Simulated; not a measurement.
Method: DFT PBE, scalar-relativistic, plane waves, PAW. All cells share a 420 eV cutoff and Γ-centred k meshes spaced at most about 0.3 Å⁻¹ (about 0.25 or finer for metals, 2π included). No spin polarisation.

All energies are static (0 K, no zero-point motion).

Problem. Which of these relaxed structures of CaGaN is the lowest in energy?
A. Space group P3m1 (No. 156), trigonal, a = 3.353 Å, c = 5.043 Å. Ca is surrounded by 3 N at 2.37 Å, 6 Ga at 3.11–3.25 Å and 6 Ca at 3.35 Å; Ga has 3 N at 2.21 Å and 6 Ca at 3.11–3.25 Å; around N lie 3 Ga at 2.21 Å and 3 Ca at 2.37 Å.
B. Space group P4/nmm (No. 129), tetragonal, a = 3.590 Å, c = 7.566 Å. Around Ca lie 5 N at 2.41–2.54 Å, 5 Ga at 3.25–3.29 Å and 8 Ca at 3.39–3.59 Å; Ga has 1 N at 1.86 Å, 4 Ga at 2.83 Å and 5 Ca at 3.25–3.29 Å; N has 1 Ga at 1.86 Å and 5 Ca at 2.41–2.54 Å.

Solution. B. The other, A, lies 193 meV/atom higher. Counting N atoms around Ca and Ga (those within 1.25 times the shortest such distance or 1.15 times the sum of covalent radii): B has Ca 5, Ga 1; A has Ca 3, Ga 3. Origin: A, invented; B, reached from a cell as deposited in COD, among other starts.

A magnetic state wasn't ruled out in cells without spin, among them P4/nmm. Cells relaxed within their symmetry can be saddle points. Some candidate types were left out of the draw beforehand, so a known form may be missing.
